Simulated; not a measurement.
One geometry, elemental W built from the diamond structure and then distorted, was computed with LDA (PW92), PBE and r2SCAN (all-electron, scalar-relativistic, no spin; LAPW for LDA (PW92), PBE, unfrozen PAW datasets for the rest). Brillouin zone: 2×2×2 (half-step shift), Fermi–Dirac smearing of 0.15 eV; a denser mesh would shift the values. In metals such a mesh can move stress, forces and moments by their own size. On this fcc-type cell the shift lowers the mesh's symmetry.

Lattice in Å, fractional positions:
```yaml
crystal:
  lattice:
    - [-2.98550, 0.05092, 2.98402]
    - [-0.09169, 2.95983, 2.94325]
    - [-2.99376, 3.00886, 0.04266]
  atoms:
    - { symbol: W, position: [0.16038, 0.85307, 0.36711] }
    - { symbol: W, position: [0.40875, 0.10784, 0.63226] }
```

That is 25.62 Å³ an atom; atoms are numbered as listed.

```tsv
run	pressure (GPa)	r.m.s. force (eV/Å)	force on W1 (eV/Å)
run 1	-4.91	0.632	0.538 -0.173 -0.283
run 2	-12.00	0.697	0.543 -0.251 -0.357
run 3	-7.63	0.799	0.637 -0.319 -0.362
```

(1) Match the runs to the functionals.

Results:

(1) run 1 is PBE, run 2 is LDA (PW92), run 3 is r2SCAN.
